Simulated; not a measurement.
This KCaZn4 structure is the end of a relaxation. The cell was found from a structure generator's guess, not taken from experiment.

Level of theory: DFT PBE, scalar-relativistic, plane waves, PAW. Cutoff 420 eV, Γ-centred mesh, Gaussian smearing, no spin polarisation.

```cif
data_structure
_symmetry_space_group_name_H-M 'P 1'
_symmetry_Int_Tables_number 1
_cell_length_a 4.2176
_cell_length_b 4.5580
_cell_length_c 7.8112
_cell_angle_alpha 90.000
_cell_angle_beta 90.000
_cell_angle_gamma 90.000
_cell_volume 150.16
loop_
_atom_site_label
_atom_site_type_symbol
_atom_site_fract_x
_atom_site_fract_y
_atom_site_fract_z
_atom_site_occupancy
K1 K 0.00000 0.00000 0.00000 1
Ca1 Ca 0.00000 0.50000 0.50000 1
Zn1 Zn 0.50000 0.00000 0.66139 1
Zn2 Zn 0.50000 0.50000 0.17492 1
Zn3 Zn 0.50000 0.50000 0.82508 1
Zn4 Zn 0.50000 0.00000 0.33861 1
```

Energies over the elements count from the elements' standard structures at the same level, with no fitted energy shifts.

Problem. What space group does it have?

Solution. Pmmm (No. 47). Conventional cell: a = 4.218 Å, b = 4.558 Å, c = 7.811 Å. K has 12 Zn at 3.38–3.39 Å and 2 K at 4.22 Å; Ca has 12 Zn at 3.30–3.35 Å; Zn on its first site has 3 Zn at 2.52–2.61 Å, 4 Ca at 3.35 Å and 2 K at 3.38 Å; around Zn on its second site lie 3 Zn at 2.61–2.73 Å, 2 Ca at 3.30 Å and 4 K at 3.39 Å.

Problem. What is its formation energy per atom?

Solution. −0.04 eV/atom.

Problem. Is it a metal?

Solution. Yes, bands cross the Fermi level on the 8×8×4 mesh.

Problem. From what recipe could a structure generator have reached it?

Solution. One such recipe: species swapped into a database cell of HfZrB4 (Pmmm, No. 47). Other recipes can lead to the same cell.

The last run used an 8×8×4 mesh (in the run's order of axes) for its 6-atom cell and Gaussian smearing of 0.10 eV. Symmetry constrained the relaxation, so the result can be a saddle point. Another cell of the same search, in P6/mmm, lies 60 meV/atom lower, so this cell isn't the stable form at this level.

Cost: 3 of the runs behind this (PBE cell relaxation; inputs of 6 atoms) took 59 s to 3.4 min of wall time each, on one thread of Arm Neoverse V1. Launch command: `dft run input.yaml --threads 1 --pin off --max-ram 2560MiB --backend cpu --events-out ev --progress --plain --runs-dir out`. The hosts were shared, so the times are rough. The program was a development build.
